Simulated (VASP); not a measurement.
The system is PdS2.

```
Pd S
1.0
     0.00000    3.07633    3.07633
     3.07633    0.00000    3.07633
     3.07633    3.07633    0.00000
Pd S
1 2
Direct
  0.00000 0.00000 0.00000
  0.25000 0.25000 0.25000
  0.75000 0.75000 0.75000
```

The cell was built by a generator and needn't be a form met in nature.

- Program: VASP 6.6.1
- Task: relaxation of cell and atoms
- Functional: PBE
- Potentials or basis: VASP PAW PBE potentials, release 64 (Pd, S)
- Cutoff: 600 eV
- k mesh: 6 × 6 × 6
- Occupations: fermi-dirac, width 0.02 eV
- Spin: no spin polarisation

At the start: pressure -7.9 GPa; volume 19.41 Å³/atom.

Where does the relaxation end?

Over 3 steps the energy falls by 44.8 meV/atom and the volume is 17.74 Å³/atom (-8.6 %); space group Fm-3m (No. 225, to 0.05 Å).

Step by step:
| step | energy change (eV) | largest force (eV/Å) | pressure (GPa) | volume (Å³) |
| --- | --- | --- | --- | --- |
| 1 | 0.0000 | 0.0000 | -7.87 | 58.23 |
| 2 | -0.0858 | 0.0000 | 6.26 | 50.56 |
| 3 | -0.1345 | 0.0000 | -0.02 | 53.22 |

Final structure:
```cif
data_structure
_symmetry_space_group_name_H-M 'P 1'
_symmetry_Int_Tables_number 1
_cell_length_a 4.2220
_cell_length_b 4.2220
_cell_length_c 4.2220
_cell_angle_alpha 60.000
_cell_angle_beta 60.000
_cell_angle_gamma 60.000
_cell_volume 53.22
loop_
_atom_site_label
_atom_site_type_symbol
_atom_site_fract_x
_atom_site_fract_y
_atom_site_fract_z
_atom_site_occupancy
Pd1 Pd 0.00000 0.00000 0.00000 1
S1 S 0.25000 0.25000 0.25000 1
S2 S 0.75000 0.75000 0.75000 1
```

Time and hardware: the PBE cell relaxation behind this (3 atoms in its input) took 23 s on one MPI rank of Intel Xeon 6975P-C (Granite Rapids). Launch command: `mpirun -np 1 vasp_std > vasp.out`. The host was shared with other jobs, which can slow a run.
